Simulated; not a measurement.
The elements of this relaxed trial crystal are hidden behind letters.

```
lattice vectors (Å)
   8.0711    0.0000    0.0000
  -4.0355    6.9898    0.0000
   0.0000    0.0000    5.6253
fractional positions
X 0.7467 0.7467 0.2510
X 0.0000 0.2533 0.2510
X 0.2533 0.0000 0.2510
X 0.3333 0.6667 0.5000
X 0.2533 0.2533 0.7490
X 0.0000 0.7467 0.7490
X 0.7467 0.0000 0.7490
X 0.6667 0.3333 0.5000
Z 0.3333 0.6667 0.0000
Z 0.6667 0.3333 0.0000
Q 0.0000 0.6107 0.2475
Q 0.6107 0.0000 0.2475
Q 0.3893 0.3893 0.2475
Q 0.0000 0.3893 0.7525
Q 0.6107 0.6107 0.7525
Q 0.3893 0.0000 0.7525
```

The calculation used an electronic-structure code, DFT PBE, scalar-relativistic, plane waves, PAW. Cutoff 420 eV, Γ-centred 6×6×6 mesh (16-atom cell), Gaussian smearing of 0.10 eV, no spin polarisation.

* Space group: P-31m (No. 162)
* Conventional cell: a = 8.071 Å, c = 5.625 Å
* Volume per atom: 19.83 Å³
* Density: 7.97 g/cm³
* Energy over the elements: −0.78 eV/atom
* Gap on the 6×6×6 mesh of the 16-atom cell: 0 eV (a metal)

Energies are uncorrected and count from the elements' standard states at the same level.

**Question.** X is a d-block element of period 5, Z is a d-block element of period 6 and Q is a p-block element of period 4. Which elements are they?

**Answer.** X = Zr, Z = Hf, Q = Ge, so the formula is HfZr4Ge3. Density times volume gives a mean mass of 7.97 × 19.83/1.6605 = 95.2 u per atom, and this set has 95.2 u. Zr on a site of symmetry m has 5 Ge at 2.76–3.03 Å, 8 Zr at 3.37–3.54 Å and 2 Hf at 3.37 Å; around Hf lie 2 Zr at 2.81 Å, 6 Ge at 2.86 Å and 6 Zr at 3.37 Å; Ge is surrounded by 7 Zr at 2.76–3.03 Å, 2 Hf at 2.86 Å and 2 Ge at 3.31–3.36 Å; 1 more site not described. Other sets within the hints have nearly the same mass, so mass alone doesn't settle it; this one was computed.

Spin–orbit coupling, which can matter for Hf, is left out. A structure relaxed within its symmetry needn't be a true minimum.

Wall time of the runs with 16 atoms in the input, where recorded: PBE single point, 81 s; PBE cell relaxation (2 runs), 83 s to 5.3 min each. They ran on one thread of Intel Xeon Platinum 8488C (Sapphire Rapids). Launch command: `dft run input.yaml --threads 1 --pin off --max-ram 2560MiB --backend cpu --events-out ev --progress --plain --runs-dir out`. The times give a sense of scale, and aren't a controlled comparison. The hosts were shared, and the program was a development build.
